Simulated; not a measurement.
input.yaml

```yaml
crystal:
  lattice:
    - [5.2390584319, 0.0, 0.0]
    - [0.0, 5.2390584319, 0.0]
    - [0.0, 0.0, 5.2390584319]
  atoms:
    - { symbol: Nb, position: [0.0, 0.0, 0.0] }
    - { symbol: Nb, position: [0.5, 0.5, 0.5] }
    - { symbol: Nb, position: [0.25, 0.0, 0.5] }
    - { symbol: Nb, position: [0.75, 0.0, 0.5] }
    - { symbol: Nb, position: [0.5, 0.25, 0.0] }
    - { symbol: Nb, position: [0.5, 0.75, 0.0] }
    - { symbol: Nb, position: [0.0, 0.5, 0.25] }
    - { symbol: Nb, position: [0.0, 0.5, 0.75] }
hamiltonian:
  xc: r2scan
  pseudopotentials:
    kind: paw
    paw:
      Nb: "pseudopotentials/Nb.paw"
basis:
  ecutwfc: 500
  fft_grid_basis: typed
kpoints:
  mp_grid: { grid: [5, 5, 5], shift: [0, 0, 0] }
magnetization:
  spin_polarized: false
scf:
  occupations: { method: fermi_dirac, width: 0.1 }
relax:
  max_steps: 60
  f_tol: 0.01
  cell: {}
```

and its output:

```
Engine: dft, x86_64-unknown-linux-gnu
Pseudopotentials: kind: paw
Pseudopotential: Nb, paw, valence charge 13, recommended cutoff 500 eV (meta_gga) 
Functional definition: r2SCAN
  parameter k0 = 0.174
  parameter k1 = 0.065
  parameter a1 = 4.9479
  exchange = r2scan_x(k0 = k0, k1 = k1, a1 = a1)
  correlation = r2scan_c
Crystal: 8 atoms, lattice volume = 143.800 Å³
Basis set: ecut = 500 eV, 3743 PW (Γ), exchange–correlation on 160×160×160 points (64 copies of the dense FFT grid, shifted against one another)
Bands: 63, of which v1, the nominal top of the filled ones, is band 52 counted from 1 (51 counted from 0)
Symmetry: 48 space group operations
Space group: Pm-3n (ITA 223), of the structure as read, at distance tolerance 5.2e-5 Å
k-points: 10 of 125
Non-local potential: Nb, projectors of the file, l = 0: 3, l = 1: 2, l = 2: 2, l = 3: 1
PAW form: soft (Blöchl's): semilocal exchange-correlation on the pseudo side does not see the compensation charge
PAW frozen core: Nb, regenerated for the run's functional (the file was generated under x = pbe(κ = 0.804, μ = 0.2195149727645171), c = pbe(β = 0.06672455060314922))
PAW one-centre angular grid: Nb, 590 points (default); XC on 160 Gauss nodes
Initial density: superposition of atomic densities (neutral atoms: chi_scale 0, normalization atom), corrected by the library's trained network
Initial wavefunctions: pseudopotential atomic-orbital guess
Functional: x = r2scan, c = r2scan; τ floored in thin density (d = 2e-4 eV/Å³)
SCF iter   1: F=—  HF=-36508.336737 eV  |F-HF|=—  |Δ(HF+E_count)|=         —  Δρ=9.47e-3  dr2=9.35e-2  dr2_τ=9.84e-2  ethr=1.77e-3  ⟨swp⟩=5.2  Hψ=2119  notcnv=0
SCF iter   2: F=—  HF=-36508.346596 eV  |F-HF|=—  |Δ(HF+E_count)|=   9.86e-3  Δρ=5.44e-3  dr2=3.09e-2  dr2_τ=2.14e-3  ethr=8.99e-5  ⟨swp⟩=3.0  Hψ=1217  notcnv=0
SCF iter   3: F=—  HF=-36508.345762 eV  |F-HF|=—  |Δ(HF+E_count)|=   8.34e-4  Δρ=2.12e-3  dr2=1.45e-2  dr2_τ=2.61e-3  ethr=2.97e-5  ⟨swp⟩=2.0  Hψ=1037  notcnv=0
SCF iter   4: F=—  HF=-36508.344714 eV  |F-HF|=—  |Δ(HF+E_count)|=   1.05e-3  Δρ=5.32e-4  dr2=1.75e-4  dr2_τ=3.38e-5  ethr=1.39e-5  ⟨swp⟩=2.0  Hψ=796  notcnv=0
SCF iter   5: F=—  HF=-36508.344907 eV  |F-HF|=—  |Δ(HF+E_count)|=   1.94e-4  Δρ=1.93e-4  dr2=5.09e-5  dr2_τ=2.91e-6  ethr=1.68e-7  ⟨swp⟩=3.0  Hψ=1296  notcnv=0
SCF iter   6: F=—  HF=-36508.344917 eV  |F-HF|=—  |Δ(HF+E_count)|=   9.99e-6  Δρ=3.46e-5  dr2=1.43e-6  dr2_τ=7.73e-8  ethr=4.89e-8  ⟨swp⟩=2.0  Hψ=832  notcnv=0
SCF iter   7: F=-36508.344918 eV  HF=-36508.344918 eV  |F-HF|=6.49e-9  |Δ(HF+E_count)|=   7.71e-7  Δρ=4.49e-6  dr2=1.92e-8  dr2_τ=1.57e-9  ethr=9.62e-11  ⟨swp⟩=3.0  Hψ=2752  notcnv=0
...
SCF iter   6: F=-36508.416840 eV  HF=-36508.416840 eV  |F-HF|=7.28e-12  |Δ(HF+E_count)|=  1.67e-10  Δρ=8.31e-8  dr2=7.38e-12  dr2_τ=1.74e-12  ethr=1.00e-12  ⟨swp⟩=4.0  Hψ=1942  notcnv=0
SCF 5 converged in 6 iterations: F = -36508.416840 eV  dr2 = 7.38e-12
relax step   5: F+E_penalty+E_count = -36508.41684034 eV  Δ(F+E_penalty+E_count) = -2.671e-3 eV  max|allowed force component| = 9.686e-18 eV/Å  Δτ_max = 0.0000 Å  P = -0.012 GPa  Ω = 148.191 Å³  stress off target by 1.18e-2 GPa  SCF on the basis re-selected at this cell (its energy is not comparable with the rows above)  (6 SCF iters)
basis re-selected at this cell: Δ(F+E_penalty+E_count) = -2.671e-3 eV, ΔP = +0.007 GPa vs the last step (what re-selecting the basis moved, of the pressure what is left beyond the Pulay correction that the steps carried, after the strain that the cell walked since its last selection, with what the two solves' SCF thresholds leave and, on support functions, any second-order correction that the steps lacked; it is no measure of the basis error at this ecutwfc). This SCF's stress stands 1.18e-2 GPa from its target on what of the cell is left free (relax.cell.stress_tol is 5.00e-2 GPa) and its largest allowed force component is 9.69e-18 eV/Å (relax.f_tol is 1.00e-2 eV/Å): within both
SCF converged after 6 iterations
Free energy (F): -36508.416840 eV
Harris-Foulkes:  -36508.416840 eV  (|F-HF|=7.28e-12)
Internal energy: -36508.051859 eV  (E = F + TS)
E sigma→0 (E₀):  -36508.234349 eV
Entropy (-TS):   -0.364982 eV (-45.623 meV/atom)
Fermi energy:    17.244769 eV
--- Per-component energies (eV) ---
  E_band       = -692.644492
  E_kinetic    = 3148.015989
  E_local      = -5702.017338  (includes V_loc(G=0)·N_el)
  E_nonlocal   = 953.447921
  E_hartree    = 1772.799459
  E_xc         = -1356.007497
  E_vxc        = -1891.758458  (∫ρ·V_xc dr)
  E_paw        = -24721.086573  (= ΣΔE_a)
  E_vpaw       = -864.917662  (= ΣTr[D̂ρ^β])
  E_aug_tail   = 0.000034  (compensation charges beyond the density's cutoff)
  E_vtau       = 118.986157  (kinetic-family band-sum trace: ∫τ·v_τ [+ j·A + Jᵃ·Aᵃ] dr)
  E_ewald      = -10601.664407
  E_core_change = -1.539446  (= ΣΔE_core)
  E_smearing   = -0.364982  (= −TS)
  E_closure    = 0.000000  (closes the sum)
  Σ components = -36508.416840   (vs F -36508.416840, Δ=0.00e0)
--- Forces (eV/Å), atoms counted from 1 ---
  atom   1  Nb    -0.00000000    -0.00000000     0.00000000
  atom   2  Nb     0.00000000     0.00000000    -0.00000000
  atom   3  Nb    -0.00000000     0.00000000    -0.00000000
  atom   4  Nb     0.00000000    -0.00000000     0.00000000
  atom   5  Nb     0.00000000    -0.00000000     0.00000000
  atom   6  Nb     0.00000000     0.00000000    -0.00000000
  atom   7  Nb     0.00000000     0.00000000    -0.00000000
  atom   8  Nb    -0.00000000    -0.00000000     0.00000000
  max |Σ_I F_I| component: 1.16e-18 eV/Å
--- Stress (GPa, compression-positive) ---
       -0.011832      -0.000000      -0.000000
       -0.000000      -0.011832       0.000000
       -0.000000       0.000000      -0.011832
  P = ⅓ Tr σ = -0.0118 GPa (-0.118 kbar)
--- Relaxed structure (4 steps of the walk, 3 accepted, 1 SCFs on fresh bases) ---
  F+E_penalty+E_count = -36508.41684034 eV   max|allowed force component| = 9.686e-18 eV/Å   (the final SCF, on the basis selected at the relaxed cell)
  cell:  # Å, volume = 148.1909 Å³
    - [5.291845283815843, 8.345696425678021e-34, -2.5679065925163148e-34]
    - [6.4197664812907865e-34, 5.291845283815843, 8.024708101613484e-36]
    - [0.0, 8.024708101613484e-36, 5.291845283815843]
  atoms:
    - { symbol: Nb, position: [-8.974851997563857e-37, -4.463493060121759e-36, 8.152157231120504e-37] }
    - { symbol: Nb, position: [0.49999999999999994, 0.49999999999999994, 0.49999999999999994] }
    - { symbol: Nb, position: [0.24999999999999997, 5.492609422509081e-36, 0.49999999999999994] }
    - { symbol: Nb, position: [0.75, 5.4926094225090756e-36, 0.49999999999999994] }
    - { symbol: Nb, position: [0.49999999999999994, 0.24999999999999997, -2.6311274439524728e-36] }
    - { symbol: Nb, position: [0.49999999999999994, 0.75, -2.5832615666321328e-36] }
    - { symbol: Nb, position: [-3.577974329695463e-36, 0.49999999999999994, 0.24999999999999997] }
    - { symbol: Nb, position: [-3.577974329695463e-36, 0.49999999999999994, 0.75] }
```

Run time: the r2SCAN relaxation behind this (8 atoms in its input) took 76 s of wall time on 2 threads (processor not recorded). The program was a development build.
